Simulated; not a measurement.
The cell is a free-standing chair-type functionalised monolayer of CSnFF; cell and atoms were relaxed with r2SCAN. The sheet's in-plane cell has a = 3.673 Å, b = 3.673 Å (γ = 120.0°), and its outermost atoms lie 3.94 Å apart along the normal. Around C lie 1 F at 1.42 Å; around Sn lie 1 F at 1.90 Å; around F lie 1 C at 1.42 Å; around F lie 1 Sn at 1.90 Å.

```yaml
crystal:
  lattice:
    - [3.67322, 0.00000, 0.00000]
    - [-1.83661, 3.18111, 0.00000]
    - [0.00000, 0.00000, 31.15693]
  atoms:
    - { symbol: C, position: [0.33333, 0.66667, 0.33012] }
    - { symbol: Sn, position: [0.66667, 0.33333, 0.31035] }
    - { symbol: F, position: [0.33333, 0.66667, 0.37562] }
    - { symbol: F, position: [0.66667, 0.33333, 0.24922] }
```
Two periodic directions, a and b.

5 runs of the program on this cell differ in the functional (and in the settings that go with it). Levels are in eV from each run's valence top; v1 is the last filled band, c1 the first empty one.

Run A, mean stress -0.5 N/m (compression positive):
```tsv
point	v4	v3	v2	v1	c1	c2
Γ	-3.82	-3.82	0.00	0.00	2.87	4.23
M	-4.18	-3.99	-3.60	-1.33	4.54	6.89
K	-4.46	-3.97	-3.49	-2.74	7.08	8.07
```

Run B, mean stress -0.4 N/m (compression positive):
```tsv
point	v4	v3	v2	v1	c1	c2
Γ	-3.77	-3.77	0.00	0.00	2.18	3.50
M	-4.13	-3.94	-3.55	-1.31	3.83	6.15
K	-4.40	-3.92	-3.45	-2.69	6.33	7.32
```

Run C, mean stress 0.0 N/m (compression positive):
```tsv
point	v4	v3	v2	v1	c1	c2
Γ	-3.15	-3.15	0.00	0.00	1.41	2.64
M	-3.57	-3.32	-3.14	-1.20	3.09	5.23
K	-3.83	-3.31	-3.10	-2.39	5.39	6.25
```

Run D, mean stress -1.1 N/m (compression positive):
```tsv
point	v4	v3	v2	v1	c1	c2
Γ	-2.84	-2.84	0.00	0.00	1.08	2.21
M	-3.32	-3.03	-2.92	-1.11	2.71	4.64
K	-3.60	-3.01	-2.94	-2.20	4.76	5.69
```

Run E, mean stress -0.8 N/m (compression positive):
```tsv
point	v4	v3	v2	v1	c1	c2
Γ	-6.84	-6.84	0.00	0.00	8.61	10.02
M	-6.99	-6.98	-5.34	-1.80	10.25	13.38
K	-7.34	-6.86	-5.06	-3.86	13.84	14.28
```

Q: Match the runs to LDA, r2SCAN, HSE06, PBE0, Hartree-Fock.

A: A is PBE0, B is HSE06, C is r2SCAN, D is LDA, E is Hartree-Fock. In order of the gap: LDA 1.08, r2SCAN 1.41, HSE06 2.18, PBE0 2.87, Hartree-Fock 8.61 eV. The stress vanishes for r2SCAN, which relaxed the cell.

Note: simulated data, non-magnetic, for a generated structure that need not be the stable one.

No spin-orbit coupling is included; it can move band edges with weight on the heavy atoms by tenths of an eV.

The stress of a hybrid is loosely converged in these runs.

The meshes of the hybrids are coarse, so their gaps aren't converged to the digits shown.

Cost: 8 timed runs behind this (inputs of 4 atoms) took 5.4 s to 2.6 min of wall time each (median 46 s), on 4 threads of Arm Neoverse V2. Of these: LDA single point, 5.4 s; PBE band structure, 7.2 s; r2SCAN single point, 12 s; r2SCAN relaxation, 49 s; PBE0 single point, 1.9 min; HSE06 single point, 1.9 min. Launch command: `dft run input.yaml --threads 4 --pin off --max-ram 5529MiB --backend cpu --events-out ev --progress --plain --runs-dir out`. This isn't a like-for-like benchmark. The hosts were shared, and the program was a development build.
